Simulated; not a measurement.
# Calculated ¹⁸¹Ta nuclear quadrupole resonance for SrTa2O6

Cell: an entry of the Crystallography Open Database (COD), ions relaxed with PBE at fixed cell.

Space group Pnma (No. 62); a = 11.0130, b = 7.6320, c = 5.6210 Å.

```csv
site,Wyckoff,site symmetry,x,y,z
Sr,4c,.m.,0.9611,0.2500,0.4609
Ta,8d,1,0.1428,0.0043,0.0369
O13,4c,.m.,0.3524,0.2500,0.4672
O17,8d,1,0.2120,0.5515,0.3626
O25,8d,1,0.9749,0.5357,0.2194
O33,4c,.m.,0.3704,0.7500,0.6443
```

One atom of each set is listed.

Level of theory: DFT, r2SCAN, plane waves and PAW, scalar-relativistic, 500 eV cutoff, Γ-centred 2×3×4 k-points, Fermi–Dirac smearing 0.02 eV.

¹⁸¹Ta: I = 7/2, Q = 3170 mb (year-2017 value). Static lattice, zero field.

(1) At which frequencies do the ¹⁸¹Ta NQR lines lie?

Answers

(1) For I = 7/2 and η = 0 the lines are |C_Q|/14 times 1, 2 and 3; η shifts the lowest up most. At large η the states mix, and weaker lines appear at sums of the main ones; lines under 5 % of the strongest are left out.

```
site  atoms  V_zz (10²¹ V/m²)  C_Q (MHz)     η     line frequencies (MHz)
  Ta      8            -10.75       -824  0.50  97.3, 108.8, 172.0, 206.1
```

The largest force is 0.3 eV/Å, so the atoms aren't at the calculated equilibrium and relaxing them would move these values. Without spin–orbit coupling the gradients at and beside Ta can be off by some per cent, at some sites by more. With these PAW files V_zz is typically within 2 to 3 % of all-electron values, but misses above 10 % occur on Ta.

Timing: the run behind this (36 atoms in its input) took 69 s on one thread of AMD EPYC 9R45 (Zen 5). The command was `dft run input.yaml --threads 1 --pin off --max-ram 3072MiB --backend cpu --events-out ev --progress --plain --runs-dir out`. The host was shared, so the time is rough. The program was a development build.
